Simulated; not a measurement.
Elements on the sites of an ideal fcc lattice, at a guessed lattice constant:

```xyz
16
Lattice="-3.9192 3.9192 -3.9192 3.9192 3.9192 3.9192 3.9192 -3.9192 -3.9192" Properties=species:S:1:pos:R:3 pbc="T T T"
Ir    1.9596   -1.9596   -3.9192
Ir    3.9192   -1.9596   -1.9596
Ir    3.9192    1.9596   -1.9596
Ir   -1.9596    1.9596   -3.9192
Ir    1.9596    3.9192   -1.9596
Ir    0.0000    0.0000    0.0000
Ir    0.0000    3.9192    0.0000
Ir    1.9596    3.9192    1.9596
Pt    0.0000    0.0000   -3.9192
Pt    1.9596    1.9596   -3.9192
Pt    1.9596    0.0000   -1.9596
Pt    3.9192    0.0000    0.0000
Pt    0.0000    1.9596   -1.9596
Pt    1.9596    1.9596    0.0000
Pt    3.9192    1.9596    1.9596
Pt   -1.9596    3.9192   -1.9596
```

Cell and atoms were relaxed without symmetry on coarser meshes and computed once more. The calculation used an electronic-structure code, DFT PBEsol, scalar-relativistic, plane waves, PAW.

Cutoff 420 eV; k points 6×6×6 on the computed 16-atom cell (Γ-centred); Gaussian smearing, width 0.10 eV; no spin polarisation.

The relaxation ran on 3×3×3 k points with a smearing of 0.1 eV, from sites shaken by 0.02 Å.

Task: What does the relaxation give?

Result: A volume of 14.52 Å³/atom and no gap on the mesh. It lies 0.05 eV/atom above the elements' standard states (static lattices, no corrections for gases). The atoms leave their sites by 0.03 Å (root mean square) and 0.04 Å at most, and the cell stretches by up to 0.2 % at fixed volume.

```
Ir Pt
1.0
    -3.88068    3.86891   -3.86919
     3.88059    3.86883    3.86920
     3.88056   -3.86892   -3.86909
Ir Pt
8 8
Direct
  0.24718 0.00209 0.75640
  0.00426 0.24761 0.75036
  0.50417 0.75643 0.75917
  0.74723 0.99341 0.24765
  0.75265 0.75915 0.50491
  0.99569 0.99611 0.99338
  0.49579 0.50493 0.00226
  0.25259 0.75020 0.99605
  0.50132 0.99913 0.50112
  0.75187 0.50478 0.75341
  0.24809 0.25152 0.50286
  0.00123 0.50272 0.50468
  0.49849 0.24961 0.24777
  0.25186 0.50106 0.24966
  0.99858 0.75343 0.25148
  0.74796 0.24780 0.99915
```

The final mesh leaves forces up to 0.11 eV/Å and stresses up to 0.2 GPa: the relaxation ran on a coarser mesh, so the cell's shape, its bonds and its energy belong partly to that mesh.

Spin-orbit coupling is left out, which matters for the bands of heavy elements.

Cost: 2 runs of about 8.5 core-minutes in all (earlier runs that led there not counted), on Intel Xeon 6975P-C (Granite Rapids) (shared hosts).